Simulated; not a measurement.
Theory: DFT PBE, scalar-relativistic, plane waves, PAW. Settings: cutoff 420 eV, Γ-centred meshes spaced at most about 0.3 Å⁻¹, and about 0.25 Å⁻¹ or finer for metals (2π included), Gaussian smearing. No spin polarisation.

These are static total energies at zero pressure.

Compare these two cells of CaZr2N3, each relaxed at this level.

A.

```
CELL_PARAMETERS angstrom
4.75643 0.00000 0.00000
0.00000 4.75643 0.00000
0.00000 0.00000 4.40019
ATOMIC_POSITIONS crystal
Ca 0.50000 0.50000 0.18700
Zr 0.50000 0.00000 0.67611
Zr 0.00000 0.50000 0.67611
N 0.50000 0.50000 0.68942
N 0.50000 0.00000 0.20895
N 0.00000 0.50000 0.20895
```

B.

```
CELL_PARAMETERS angstrom
2.30244 -5.32087 0.00000
2.30244 5.32087 0.00000
0.00000 0.00000 3.47984
ATOMIC_POSITIONS crystal
Ca 0.00000 0.00000 0.00000
Zr 0.64888 0.35112 0.50000
Zr 0.35112 0.64888 0.50000
N 0.15871 0.84129 0.50000
N 0.84129 0.15871 0.50000
N 0.50000 0.50000 0.00000
```

Problem. Which is lower in energy, and by how much?

Solution. B is lower, by 0.83 eV/atom. A has space group P4mm (No. 99), 16.6 Å³/atom and no gap on its mesh; B has space group Cmmm (No. 65), 14.2 Å³/atom and no gap. Counting N atoms around Ca and Zr (those within 1.25 times the shortest such distance or 1.15 times the sum of covalent radii; a plus sign parts nearer from farther groups), A has Ca 6, Zr 1+3 and B has Ca 6, Zr 1+4. The denser one is the lower, and pressure would at first widen the difference. Both come from invented guesses.

A magnetic state wasn't ruled out in cells without spin, among them P4mm, Cmmm. Cells relaxed within their symmetry can be saddle points.
